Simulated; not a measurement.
# Relaxation of LaNi2Si2 in the ThCr2Si2-type structure, step by step

Method: PBE, scalar-relativistic; collinear spin; PAW, 420 eV, 10×10×10 k-mesh, Gaussian smearing of 0.05 eV; PAW files: the program's generated set soft_2.

The start was a prototype's sites filled with these elements; the Crystallography Open Database holds the compound in this structure.

```yaml
crystal:
  lattice:
    - [-1.9891646479, 1.9891646479, 5.2092480136]
    - [1.9891646479, -1.9891646479, 5.2092480136]
    - [1.9891646479, 1.9891646479, -5.2092480136]
  atoms:
    - { symbol: La, position: [0.0, 0.0, 0.0] }
    - { symbol: Ni, position: [0.75, 0.25, 0.5], spin: 0.8 }
    - { symbol: Ni, position: [0.25, 0.75, 0.5], spin: 0.8 }
    - { symbol: Si, position: [0.374, 0.374, 0.0] }
    - { symbol: Si, position: [0.626, 0.626, 0.0] }
basis:
  ecutwfc: 420
  ecutrho_ratio: 4
kpoints:
  mp_grid: { grid: [10, 10, 10] }
hamiltonian:
  xc: pbe
scf:
  occupations: { method: gaussian, width: 0.05 }
output:
  forces: true
  stress: true
  eigenvalues: true
  populations: true
magnetization:
  spin_polarized: true
relax:
  f_tol: 0.01
  max_steps: 60
  cell: { stress_tol: 0.04 }
```

Launched as:
```sh
dft run input.yaml --threads 4 --pin off --max-ram 8192MiB --backend cpu --events-out ev --progress --plain --runs-dir out
```

Positions (Å) and forces (eV/Å) at the first step:

```xyz
5
Lattice="-1.989 1.989 5.209 1.989 -1.989 5.209 1.989 1.989 -5.209" Properties=species:S:1:pos:R:3:forces:R:3 pbc="T T T"
La    0.000    0.000    0.000    0.000    0.000    0.000
Ni    0.000    1.989    2.605    0.000    0.000    0.000
Ni    1.989    0.000    2.605    0.000    0.000    0.000
Si    0.000    0.000    3.897    0.000    0.000   -0.708
Si    0.000    0.000    6.522    0.000    0.000    0.708
```

Where does the relaxation end?

After 6 further evaluations the energy is 41.7 meV/atom lower and the largest force component 0.000 eV/Å; space group I4/mmm.
```xyz
5
Lattice="-2.060 2.060 4.845 2.060 -2.060 4.845 2.060 2.060 -4.845" Properties=species:S:1:pos:R:3 pbc="T T T"
La    0.000    0.000    0.000
Ni    0.000    2.060    2.423
Ni    2.060    0.000    2.423
Si    0.000    0.000    3.557
Si    0.000    0.000    6.133
```

The course:

```csv
step,E − E(end) (meV/atom),largest force component (eV/Å),P (GPa),a (Å),b (Å),c (Å),accepted
1,41.70,0.708,-0.73,5.920,5.920,5.920,yes
2,3.60,0.205,-1.50,5.739,5.739,5.739,yes
3,0.46,0.083,0.51,5.630,5.630,5.630,yes
4,0.10,0.044,-0.16,5.653,5.653,5.653,yes
5,0.06,0.004,0.08,5.655,5.655,5.655,yes
6,0.05,0.000,0.00,5.653,5.653,5.653,yes
7,0.00,0.000,0.02,5.653,5.653,5.653,yes
```

Late in the path the plane-wave basis is renewed for the changed cell, which shifts energy and pressure at the same geometry (Pulay error), so rows before the renewal hold an offset.

Step 3 in full:

```xyz
5
Lattice="-2.060 2.060 4.817 2.060 -2.060 4.817 2.060 2.060 -4.817" Properties=species:S:1:pos:R:3:forces:R:3 pbc="T T T"
La    0.000    0.000    0.000    0.000    0.000    0.000
Ni    0.000    2.060    2.409    0.000    0.000    0.000
Ni    2.060    0.000    2.409    0.000    0.000    0.000
Si    0.000    0.000    3.548    0.000    0.000   -0.083
Si    0.000    0.000    6.087    0.000    0.000    0.083
```

Run time: 98 s on 4 threads of Arm Neoverse V1, on a shared host, peak memory 0.77 GiB.

For elements this heavy, spin–orbit coupling would shift levels and gaps; it isn't included here.
